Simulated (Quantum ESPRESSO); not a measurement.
# ZnS/Si(110) interfaces: a series in the in-plane cubic lattice constant, part 4 of 10

What law, if any, do the results for ZnS/Si(110) interfaces follow against the in-plane cubic lattice constant?

Quantum ESPRESSO 7.5; plane-wave DFT, PBE, GBRV ultrasoft pseudopotentials.

So far. Step 5 (Variable-cell relaxation, 5.41 Å):  The last row is no step: it is a fresh SCF in the final cell with a new plane-wave basis, +0 meV from the row before.

**6. Self-consistent run, 5.41 Å**

Input file m0.bulk.in:

```
&control
  prefix = 'm0.bulk'
  outdir = './out'
  pseudo_dir = './pseudo'
  calculation = 'scf'
  tprnfor = .true.
/
&system
  ibrav = 0
  nat = 4
  ntyp = 1
  ecutwfc = 40
  ecutrho = 200
  occupations = 'smearing'
  smearing = 'fd'
  degauss = 0.002
  nbnd = 12
/
&electrons
  conv_thr = 1e-09
  mixing_beta = 0.4
  electron_maxstep = 120
/
ATOMIC_SPECIES
  Si  28.0850  si_pbe_v1.uspp.F.UPF
CELL_PARAMETERS angstrom
  5.41000000000000 0.00000000000000 0.00000000000000
  0.00000000000000 3.82544768600000 0.00000000000000
  0.00000000000000 0.00000000000000 3.90137899100000
ATOMIC_POSITIONS crystal
  Si  -0.001302321300 0.000000000000 0.000000000000
  Si  0.251302321100 0.500000000000 0.000000000000
  Si  0.498697679100 0.500000000000 0.500000000000
  Si  0.751302321100 0.000000000000 0.500000000000
K_POINTS automatic
  6 8 8 0 0 0
```

Run with:

```
OMP_NUM_THREADS=1 mpirun -n 4 pw.x -nk 4 -in m0.bulk.in > m0.bulk.out
```

Output:

```text
[banner, memory and clock lines left out]
Program PWSCF v.7.5 starts
[citation notice left out]

[...]
Message from routine setup:
[...]
bravais-lattice index     =            0
     lattice parameter (alat)  =      10.2234  a.u.
     unit-cell volume          =     544.8717 (a.u.)^3
     number of atoms/cell      =            4
     number of atomic types    =            1
     number of electrons       =        16.00
     number of Kohn-Sham states=           12
     kinetic-energy cutoff     =      40.0000  Ry
     charge density cutoff     =     200.0000  Ry
     scf convergence threshold =      1.0E-09
     mixing beta               =       0.4000
     number of iterations used =            8  plain     mixing
     Exchange-correlation= SLA  PW   PBE  PBE
                           (   1   4   3   4   0   0   0)

[...]
PseudoPot. # 1 for Si read from file:
     ./pseudo/si_pbe_v1.uspp.F.UPF
     Pseudo is Ultrasoft + core correction, Zval =  4.0
     Generated by new atomic code, or converted to UPF format
     Using radial grid of  899 points,  6 beta functions with:
                l(1) =   0
                l(2) =   0
                l(3) =   1
                l(4) =   1
                l(5) =   2
                l(6) =   2
     Q(r) pseudized with  8 coefficients,  rinner =    0.900   0.900   0.900
                                                       0.900   0.900

     atomic species   valence    mass     pseudopotential
     Si                4.00    28.08500     Si( 1.00)

      4 Sym. Ops. (no inversion) found

[...]
number of k points=   100  Fermi-Dirac smearing, width (Ry)=  0.0020

     Number of k-points >= 100: set verbosity='high' to print them.

     Dense  grid:    25987 G-vectors     FFT dimensions: (  48,  36,  36)

     Smooth grid:    18617 G-vectors     FFT dimensions: (  45,  30,  30)

     Initial potential from superposition of free atoms

     starting charge      15.9973, renormalised to      16.0000
     Starting wfcs are   16 randomized atomic wfcs

     per-process dynamical memory:    31.6 Mb

     Self-consistent Calculation

     iteration #  1     ecut=    40.00 Ry     beta= 0.40
     Davidson diagonalization with overlap
     ethr =  1.00E-02,  avg # of iterations =  3.4

     Threshold (ethr) on eigenvalues was too large:
     Diagonalizing with lowered threshold

     Davidson diagonalization with overlap
     ethr =  6.48E-04,  avg # of iterations =  1.6

     total energy              =     -38.38878669 Ry
     estimated scf accuracy    <       0.11022724 Ry

     iteration #  2     ecut=    40.00 Ry     beta= 0.40
[...]
total energy              =     -38.38392964 Ry
     estimated scf accuracy    <       0.03171713 Ry

     iteration #  3     ecut=    40.00 Ry     beta= 0.40
[...]
total energy              =     -38.38565226 Ry
     estimated scf accuracy    <       0.00047143 Ry

     iteration #  4     ecut=    40.00 Ry     beta= 0.40
[...]
total energy              =     -38.38586530 Ry
     estimated scf accuracy    <       0.00000915 Ry

     iteration #  5     ecut=    40.00 Ry     beta= 0.40
[...]
total energy              =     -38.38587584 Ry
     estimated scf accuracy    <       0.00000036 Ry

     iteration #  6     ecut=    40.00 Ry     beta= 0.40
[...]
total energy              =     -38.38587597 Ry
     estimated scf accuracy    <       0.00000004 Ry

     iteration #  7     ecut=    40.00 Ry     beta= 0.40
[...]
total energy              =     -38.38587598 Ry
     estimated scf accuracy    <          7.9E-09 Ry

     iteration #  8     ecut=    40.00 Ry     beta= 0.40
[...]
End of self-consistent calculation

     Number of k-points >= 100: set verbosity='high' to print the bands.

     the Fermi energy is     6.3882 ev

!    total energy              =     -38.38587598 Ry
     estimated scf accuracy    <          5.4E-10 Ry
     smearing contrib. (-TS)   =      -0.00000011 Ry
     internal energy E=F+TS    =     -38.38587587 Ry

     The total energy is F=E-TS. E is the sum of the following terms:
     one-electron contribution =      10.09296401 Ry
     hartree contribution      =       2.24624139 Ry
     xc contribution           =     -17.22228331 Ry
     ewald contribution        =     -33.50279796 Ry

     convergence has been achieved in   8 iterations

     Forces acting on atoms (cartesian axes, Ry/au):

     atom    1 type  1   force =    -0.00006432    0.00000000    0.00000000
     atom    2 type  1   force =     0.00006431    0.00000000    0.00000000
     atom    3 type  1   force =    -0.00006428    0.00000000    0.00000000
     atom    4 type  1   force =     0.00006429    0.00000000    0.00000000

     Total force =     0.000129     Total SCF correction =     0.000004

[...]
```

Elapsed: 12 s, on 4 MPI ranks of Arm Neoverse V1, shared host; peak memory 0.33 GiB.

Read from the output:

```
free energy                          : -522.2664 eV
Fermi energy                         : 6.388 eV
valence top, on the run's zero       : 6.173 eV
conduction bottom, on the run's zero : 6.614 eV
gap by band count                    : 0.4408 eV
```

**7. Electrostatic potential, 5.41 Å**

Input file m0.bulk.pot.in:

```
&inputpp
  prefix = 'm0.bulk'
  outdir = './out'
  filplot = 'm0.bulk.pot.dat'
  plot_num = 11
/
```

Run with:

```
OMP_NUM_THREADS=1 mpirun -n 4 pp.x -in m0.bulk.pot.in > m0.bulk.pot.out
```

Output:

```text
[banner, memory and clock lines left out]
Program POST-PROC v.7.5 starts

          URL

     ./out/m0.bulk.save/

     IMPORTANT: XC functional enforced from input :
     Exchange-correlation= PBE
                           (   1   4   3   4   0   0   0)
     Any further DFT definition will be discarded
     Please, verify this is what you really want

     Calling punch_plot, plot_num =  11
     Writing data to file  m0.bulk.pot.dat
     Message from routine chdens:
     namelist plot not found or invalid, exiting
```

It took 0.74 s on 4 MPI ranks; peak memory 0.09 GiB.

Electrostatic potential energy of an electron; zero at the highest filled level of the SCF mesh. Table of potential energy, planar mean by z:

```tsv
z (Å)	potential energy, planar mean (eV)
0.00	-8.99
0.22	-8.00
0.33	-6.86
0.54	-3.91
0.76	-1.39
0.87	-0.718
1.08	-0.718
1.30	-2.51
1.41	-3.91
1.63	-6.86
1.84	-8.73
1.95	-8.99
2.17	-8.00
2.38	-5.43
2.49	-3.91
2.71	-1.39
2.93	-0.509
3.03	-0.718
3.25	-2.51
3.47	-5.43
3.58	-6.86
3.79	-8.73
```

[end of part 4 of 10]

[Logs are printed without paths, hosts, clocks, repeated set-up lines and the standing remarks that a program may print on its own settings, such as how far it seeks lower states.]

[Hosts, paths, dates, database ids (printed as entryN), source tags and the programs' standing remarks are cut or masked in the printed files.]

[Maps of the electrostatic potential energy from the unnamed code leave out the sawtooth potential of an applied field or a dipole correction, so their vacuum need not be flat; planar profiles and work functions include it.]
